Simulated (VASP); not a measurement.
# Ba, stacking-fault energies: which settings are enough?

Ba, Fm-3m (no. 225), 12 atoms in the cell. PBE, tilted supercell; PAW potentials Ba_sv (PBE set). VASP 6.6.1.

Wanted: fault energies within 12 mJ/m².

Slip plane: (111); Slip vector: 1/6<112>.

The series start from k-point spacing (1/Å): 0.25; Cutoff (eV): 240; Smearing width (eV): 0.15; Layers: 6. Each series keeps the choices made before it, and each single choice may use up half of a tolerance. Times cover all steps of a run.

## k-point spacing (1/Å)

| k-point spacing (1/Å) | Fault energies, largest deviation (mJ/m²) | Time (s) |
|---|---|---|
| 0.5 | 3 | 111 |
| 0.35 | 31 | 119 |
| 0.25 | 2 | 234 |
| 0.16 (reference) | 0 | 318 |

Chosen: 0.25, the loosest value from which every tighter one stays within half of the tolerance.

## Cutoff (eV)

| Cutoff (eV) | Fault energies, largest deviation (mJ/m²) | Time (s) |
|---|---|---|
| 140 | 5 | 145 |
| 190 | 0 | 175 |
| 240 | 0 | 234 |
| 300 (reference) | 0 | 329 |

Chosen: 140.

## Smearing width (eV)

| Smearing width (eV) | Fault energies, largest deviation (mJ/m²) | Time (s) |
|---|---|---|
| 0.4 | 3 | 163 |
| 0.15 | 4 | 145 |
| 0.05 (reference) | 0 | 126 |

Chosen: 0.4.

## Layers

| Layers | Fault energies, largest deviation (mJ/m²) | Time (s) |
|---|---|---|
| 4 | 5 | 93 |
| 6 | 4 | 163 |
| 9 | 12 | 213 |
| 12 (reference) | 0 | 396 |

Chosen: 12; the next looser run is off by more than half of the tolerance, so convergence isn't shown beyond this value.

## All choices together

| Input | Fault energies, largest deviation (mJ/m²) |
|---|---|
| unrelaxed, coarse mesh (naive) | 4 |
| chosen settings | 8 |
| reference settings throughout | 0 |

The chosen settings stay within the tolerance of the reference run, but the reference itself isn't shown to be converged in: Layers.

Values of the reference run: Fault energies: 0, 15.67, 28.65, 18.45, 2.95 mJ/m².

## The input

INCAR.step1:
```
  PREC = Accurate
  ENCUT = 280
  EDIFF = 1E-7
  ISMEAR = 1
  SIGMA = 0.15
  ALGO = Normal
  LREAL = F
  LASPH = T
  NELM = 100
  LWAVE = F
  LCHARG = F
  IBRION = 2
  NSW = 30
  ISIF = 3
  EDIFFG = -0.005
  KPAR = 4
```

INCAR.step2:
```
  PREC = Accurate
  ENCUT = 140
  EDIFF = 1E-6
  ISMEAR = 1
  SIGMA = 0.4
  ALGO = Normal
  LREAL = F
  LASPH = T
  NELM = 100
  LWAVE = F
  LCHARG = F
  KPAR = 4
  NCORE = 1
```

INCAR.step3, as INCAR.step2 but for:
```
+ IBRION = 2
+ NSW = 20
+ EDIFFG = -0.02
```

KPOINTS.step1:
```
k-points
0
Gamma
  9 9 9
```

KPOINTS.step2:
```
Automatic mesh
0
Gamma
  7 7 1
  0 0 0
```

POSCAR.step1:
```
Ba
1.0
    0.0000000000      3.2326650000      3.2326650000
    3.2326650000      0.0000000000      3.2326650000
    3.2326650000      3.2326650000      0.0000000000
Ba
1
Direct
    0.0000000000      0.0000000000      0.0000000000
```

POSCAR.step2:
```
Ba
1.0
    3.1702035808     -3.1702035808      0.0000000000
    0.0000000000      3.1702035808     -3.1702035808
   25.3616286462     25.3616286462     25.3616286462
Ba
12
Direct
    0.6666666670      0.3333333330      0.0416666670
    0.0000000000      0.0000000000      0.1250000000
    0.3333333330      0.6666666670      0.2083333330
    0.6666666670      0.3333333330      0.2916666670
    0.0000000000      0.0000000000      0.3750000000
    0.3333333330      0.6666666670      0.4583333330
    0.6666666670      0.3333333330      0.5416666670
    0.0000000000      0.0000000000      0.6250000000
    0.3333333330      0.6666666670      0.7083333330
    0.6666666670      0.3333333330      0.7916666670
    0.0000000000      0.0000000000      0.8750000000
    0.3333333330      0.6666666670      0.9583333330
```

POSCAR.step3:
```
Ba
1.0
    3.1702035808     -3.1702035808      0.0000000000
    0.0000000000      3.1702035808     -3.1702035808
   24.8332613827     25.6258122779     25.6258122779
Ba
12
Selective dynamics
Direct
    0.6736111110      0.3368055560      0.0416666670  F F T
    0.0208333330      0.0104166670      0.1250000000  F F T
    0.3680555560      0.6840277780      0.2083333330  F F T
    0.7152777780      0.3576388890      0.2916666670  F F T
    0.0625000000      0.0312500000      0.3750000000  F F T
    0.4097222220      0.7048611110      0.4583333330  F F T
    0.7569444440      0.3784722220      0.5416666670  F F T
    0.1041666670      0.0520833330      0.6250000000  F F T
    0.4513888890      0.7256944440      0.7083333330  F F T
    0.7986111110      0.3993055560      0.7916666670  F F T
    0.1458333330      0.0729166670      0.8750000000  F F T
    0.4930555560      0.7465277780      0.9583333330  F F T
```

POSCAR.step4:
```
Ba
1.0
    3.1702035808     -3.1702035808      0.0000000000
    0.0000000000      3.1702035808     -3.1702035808
   24.3048941192     25.8899959096     25.8899959096
Ba
12
Selective dynamics
Direct
    0.6805555560      0.3402777780      0.0416666670  F F T
    0.0416666670      0.0208333330      0.1250000000  F F T
    0.4027777780      0.7013888890      0.2083333330  F F T
    0.7638888890      0.3819444440      0.2916666670  F F T
    0.1250000000      0.0625000000      0.3750000000  F F T
    0.4861111110      0.7430555560      0.4583333330  F F T
    0.8472222220      0.4236111110      0.5416666670  F F T
    0.2083333330      0.1041666670      0.6250000000  F F T
    0.5694444440      0.7847222220      0.7083333330  F F T
    0.9305555560      0.4652777780      0.7916666670  F F T
    0.2916666670      0.1458333330      0.8750000000  F F T
    0.6527777780      0.8263888890      0.9583333330  F F T
```

POSCAR.step5:
```
Ba
1.0
    3.1702035808     -3.1702035808      0.0000000000
    0.0000000000      3.1702035808     -3.1702035808
   23.7765268558     26.1541795413     26.1541795413
Ba
12
Selective dynamics
Direct
    0.6875000000      0.3437500000      0.0416666670  F F T
    0.0625000000      0.0312500000      0.1250000000  F F T
    0.4375000000      0.7187500000      0.2083333330  F F T
    0.8125000000      0.4062500000      0.2916666670  F F T
    0.1875000000      0.0937500000      0.3750000000  F F T
    0.5625000000      0.7812500000      0.4583333330  F F T
    0.9375000000      0.4687500000      0.5416666670  F F T
    0.3125000000      0.1562500000      0.6250000000  F F T
    0.6875000000      0.8437500000      0.7083333330  F F T
    0.0625000000      0.5312500000      0.7916666670  F F T
    0.4375000000      0.2187500000      0.8750000000  F F T
    0.8125000000      0.9062500000      0.9583333330  F F T
```

POSCAR.step6:
```
Ba
1.0
    3.1702035808     -3.1702035808      0.0000000000
    0.0000000000      3.1702035808     -3.1702035808
   23.2481595923     26.4183631731     26.4183631731
Ba
12
Selective dynamics
Direct
    0.6944444440      0.3472222220      0.0416666670  F F T
    0.0833333330      0.0416666670      0.1250000000  F F T
    0.4722222220      0.7361111110      0.2083333330  F F T
    0.8611111110      0.4305555560      0.2916666670  F F T
    0.2500000000      0.1250000000      0.3750000000  F F T
    0.6388888890      0.8194444440      0.4583333330  F F T
    0.0277777780      0.5138888890      0.5416666670  F F T
    0.4166666670      0.2083333330      0.6250000000  F F T
    0.8055555560      0.9027777780      0.7083333330  F F T
    0.1944444440      0.5972222220      0.7916666670  F F T
    0.5833333330      0.2916666670      0.8750000000  F F T
    0.9722222220      0.9861111110      0.9583333330  F F T
```

Commands (each step's output is kept before the next begins):
```
cat potpaw_PBE.64/Ba_sv/POTCAR > POTCAR
cp INCAR.step1 INCAR
cp KPOINTS.step1 KPOINTS
cp POSCAR.step1 POSCAR
mpirun -np 4 vasp_std > vasp.out
rm WAVECAR CHG
cp INCAR.step2 INCAR
cp KPOINTS.step2 KPOINTS
cp POSCAR.step2 POSCAR
mpirun -np 4 vasp_std > vasp.out
rm WAVECAR CHG
cp INCAR.step3 INCAR
cp POSCAR.step3 POSCAR
mpirun -np 4 vasp_std > vasp.out
rm WAVECAR CHG
cp POSCAR.step4 POSCAR
mpirun -np 4 vasp_std > vasp.out
rm WAVECAR CHG
cp POSCAR.step5 POSCAR
mpirun -np 4 vasp_std > vasp.out
rm WAVECAR CHG
cp POSCAR.step6 POSCAR
mpirun -np 4 vasp_std > vasp.out
```

The naive input happens to agree within the tolerance here, in 72 s.

Limits: the atoms relax along the third lattice vector alone, which leans a little with the slip; the slip tilts the cell and so moves its k mesh: in metals the stable fault's energy is sure to about 30 mJ/m² alone, so a small one isn't resolved.

The chosen input took VASP 6.6.1 396 s on 4 cores (Intel Xeon Platinum 8488C (Sapphire Rapids)), a shared host.

## An input that fails: tetrahedra on too few k points

VASP's message: IBZKPT: tetrahedron method fails for NKPT<4. NKPT = 1.

Changes against the starting input:
```
(step 2)
- ISMEAR = 1
+ ISMEAR = -5
(KPOINTS.step2)
-  7 7 2
+  1 1 1
```
